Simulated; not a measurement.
**Energy ranking of Sc4Te structures**

Computed with DFT PBE, scalar-relativistic, plane waves, PAW. Settings: cutoff 420 eV, Γ-centred meshes spaced at most about 0.3 Å⁻¹, and about 0.25 Å⁻¹ or finer for metals (2π included), Gaussian smearing. Spin is collinear in cells that carry moments; the others ran without spin or lost their moments.

Formation energies are uncorrected and refer to the elements' standard structures at the same level.

Temperature and zero-point effects are left out. Only the structures computed here compete, so a lower one can exist. These runs have no spin–orbit coupling, which can matter for Te. Kohn–Sham gaps at this level usually fall short of measured ones. The missing spin–orbit coupling can work the other way here. The reference form of Te is held partly by dispersion forces, which this level lacks. The magnetic state reached may not be the lowest.

Invented guesses were relaxed alike, and ends that match in structure, energy and magnetic state were merged. ΔE counts from the first row. Coordination counts Sc atoms around Te (those within 1.25 times the shortest such distance or 1.15 times the sum of covalent radii; a plus sign parts nearer from farther groups; the shortest distance is added where it is long for a bond). The ends were matched against large subsets of the Crystallography Open Database and the Materials Project, so a missing match doesn't prove that a structure is unreported.

```
#        reached from  type and space group  atoms  Å³/atom        coordination  ΔE (meV/atom)  gap on mesh (eV)           moments  in databases
1   Mn4N type (Pm-3m)       Pm-3m (No. 221)      5     30.1                Te 6              0              0.00  parallel, 0.2 μB      no match
2  Hg4Pt type (Im-3m)       Im-3m (No. 229)      5     29.0                Te 8             46              0.00  parallel, 0.6 μB      no match
3   SnI4 type (P-43m)       P-43m (No. 215)      5     31.5                Te 4            115              0.00              none      no match
4         random cell      P6/mmm (No. 191)      5     33.6              Te 2+6            309              0.00  parallel, 0.4 μB      no match
5         random cell       Pm-3m (No. 221)      5     28.0  Te 12+8 from 3.7 Å            468              0.00              none      no match
6         random cell      P4/mmm (No. 123)      5     28.3    Te 16 from 4.0 Å            644              0.00  parallel, 0.4 μB      no match
7    SO4 type (F-43m)       F-43m (No. 216)      5     68.0                Te 4            885              0.19              none      no match
```

The lowest: Space group Pm-3m (No. 221), cubic, a = 5.321 Å. Sc on a site of symmetry 4/mmm is surrounded by 2 Te at 2.66 Å and 12 Sc at 3.76 Å; Sc on a site of symmetry m-3m is surrounded by 12 Sc at 3.76 Å; Te has 6 Sc at 2.66 Å. Its energy over the elements is +0.12 eV/atom. A positive value: parting into the elements would lower its energy. An observed structure of this formula, if there is one, may be missing.

```
Sc Te
1.0
     5.32141    0.00000    0.00000
     0.00000    5.32141    0.00000
     0.00000    0.00000    5.32141
Sc Te
4 1
Direct
  0.50000 0.50000 0.00000
  0.50000 0.00000 0.50000
  0.00000 0.50000 0.50000
  0.00000 0.00000 0.00000
  0.50000 0.50000 0.50000
```

The second: Space group Im-3m (No. 229), cubic, a = 6.620 Å. Around Sc lie 2 Te at 2.87 Å and 6 Sc at 3.31 Å; around Te lie 8 Sc at 2.87 Å. Counting Sc atoms around Te, the first has Te 6 and the second has Te 8. Cells relaxed within their symmetry can be saddle points.

```
Sc Te
1.0
    -3.30985    3.30985    3.30985
     3.30985   -3.30985    3.30985
     3.30985    3.30985   -3.30985
Sc Te
4 1
Direct
  0.00000 0.00000 0.50000
  0.50000 0.00000 0.00000
  0.00000 0.50000 0.00000
  0.50000 0.50000 0.50000
  0.00000 0.00000 0.00000
```

Some candidate types were left out of the draw beforehand, so a known form may be missing.
